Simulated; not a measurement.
# Hf7S: a bulk modulus from differences

The structure comes from a proposed guess, relaxed at this level; another structure or a mixture of phases may lie lower.

The calculation used DFT PBE, scalar-relativistic, plane waves, PAW. The final run on the 8-atom cell used 420 eV, a Γ-centred 12×12×2 mesh, 0.10 eV smearing and no spin polarisation.

Space group P-6m2 (No. 187). a = 3.267 Å, b = 3.267 Å, c = 18.607 Å, α = 90.00°, β = 90.00°, γ = 120.00°
```
atom  site  symmetry       x       y       z
  Hf    2h       3m. 0.3333  0.6667  0.0974
  Hf    2i       3m. 0.6667  0.3333  0.7701
  Hf    2h       3m. 0.3333  0.6667  0.3660
  Hf    1f      -6m2  0.6667  0.3333  0.5000
   S    1a      -6m2  0.0000  0.0000  0.0000
```

The cell was set to several volumes, with shape and atoms relaxed at each where symmetry leaves them free. Pressure is positive in compression, and energies count from the lowest row. No row has a gap on its mesh.

```tsv
row	V (Å³/atom)	P (GPa)	ΔE (meV/atom)
1	18.914	17.78	129.8
2	19.559	12.38	69.3
3	20.204	?	?
4	20.849	3.56	6.9
5	21.494	-0.03	0.0
6	22.138	-3.16	6.5
7	22.783	-5.89	24.8
8	23.643	-8.98	64.9
```

Question: Find B = −V·ΔP/ΔV from rows 4 and 6 and from rows 1 and 2, and from the two its slope B′ and its value B0 at zero pressure.

Answer: Rows 4 and 6 give −(20.849 + 22.138)/2 × (-3.16 − (3.56))/(22.138 − 20.849) = 112.1 GPa at a mean pressure of 0.20 GPa. Rows 1 and 2 give −(18.914 + 19.559)/2 × (12.38 − (17.78))/(19.559 − 18.914) = 161.0 GPa at a mean pressure of 15.08 GPa. So B′ = (161.0 − 112.1)/(15.08 − (0.20)) = 3.29 and B0 = 112.1 − 3.29 × (0.20) = 111.4 GPa. A third-order Birch–Murnaghan fit to all the energies gives B0 = 111.3 GPa and B′ = 3.6.

Question: Estimate the pressure and energy of row 3.

Answer: From row 5, V0 = 21.494 × (1 + (-0.03)/111.4) = 21.488 Å³/atom. Murnaghan's form P = (B0/B′)·[(V0/V)^B′ − 1] gives (111.4/3.29) × [(21.488/20.204)^3.29 − 1] = 7.61 GPa; the computed pressure is 7.67 GPa, so the estimate is off by -0.06 GPa. The work of compression from row 4, with the mean of the two pressures, gives ΔE = 6.9 + (7.61 + 3.56)/2 × (20.849 − 20.204)/160.2 × 1000 = 29.4 meV/atom (1 eV/Å³ = 160.2 GPa); the computed value is 29.3 meV/atom.

Spin–orbit coupling, which can matter for Hf, is left out. All volumes keep the k mesh of the relaxed cell. A later test with randomly moved atoms came back to the same energy, though modes that don't fit the test's cell weren't probed.

The energy minimum and the zero of pressure fall at the same volume, and the crystal stiffens steadily on compression. Its bulk modulus of about 111 GPa is close to that of elemental hafnium, which fits the structure: close-packed Hf layers in hcp-like stacking, interrupted by single sulfur layers in which S sits in trigonal prisms of Hf. The resistance to compression therefore probably comes mainly from metallic Hf d bonding, with polar Hf–S bonds as a local addition. Squeezing raises the kinetic energy of the electrons and the overlap repulsion faster than the bonding gains, so the modulus grows with pressure.

The slope from differences, 3.29, lies below the fitted 3.6, probably because it averages over a wide pressure range in which B′ itself falls; the value at zero pressure is hardly affected. The agreement supports the equation of state, but a bulk modulus can't show whether the sulfur layers or the Hf slabs yield more along c.

Wall time of the runs with 8 atoms in the input, where recorded: PBE cell relaxation (2 runs), 45 s to 3.4 min each; PBE fixed-volume relaxation (7 runs), 3.7 to 4.4 min each. They ran on one thread of Intel Xeon 6975P-C (Granite Rapids). Launch command: `dft run input.yaml --threads 1 --pin off --max-ram 2560MiB --backend cpu --events-out ev --progress --plain --runs-dir out`. Each time covers all that its run computed. The hosts were shared, and the program was a development build.
